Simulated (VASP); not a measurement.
A run of VASP 6.6.1 is set up as follows.

Contents of INCAR:

```
SYSTEM = BN
PREC = Accurate
ENCUT = 520
EDIFF = 1E-7
ISMEAR = 0
SIGMA = 0.02
LREAL = .False.
LASPH = .True.
NELM = 100
ALGO = Fast
ISIF = 2
LWAVE = .False.
LCHARG = .True.
LDIPOL = .True.
IDIPOL = 3
DIPOL = 0.5 0.5 0.500
GGA = PE
IVDW = 12
LELF = .True.
LVHAR = .True.
LVACPOTAV = .True.
NBANDS = 11
```

File KPOINTS:

```
Automatic mesh
0
Gamma
  12 12 1
  0 0 0
```

The input POSCAR:

```
BN
1.0
    2.6342817570      0.0000000000      0.0000000000
   -1.3171408785      2.1727189736      0.0000000000
    0.0000000000      0.0000000000     28.0000000000
B N
1 1
Direct
    0.3320556544      0.6641113088      0.5000000000
    0.6679443456      0.3358886912      0.5000000000
```

Potentials or basis: VASP PAW PBE potentials, release 64 (B, N).

The run is started by

```sh
$ cat potpaw_PBE.64/B/POTCAR potpaw_PBE.64/N/POTCAR > POTCAR
$ mpirun -np 1 vasp_std > vasp.out
```

Task: What does it give for the largest force?

Result: 0.005 eV/Å.

Task: Predict the ionisation potential of the upper face.

Result: 5.91 eV.

Forces on the atoms (eV/Å):
```
B    0.000  0.005  0.000
N    0.000 -0.005  0.000
```

Cost: the PBE+D3(BJ) single point behind this (2 atoms in its input) took 2.8 min on one MPI rank of Intel Xeon Platinum 8259CL (Skylake/Cascade Lake). The host was shared with other jobs, which can slow a run.
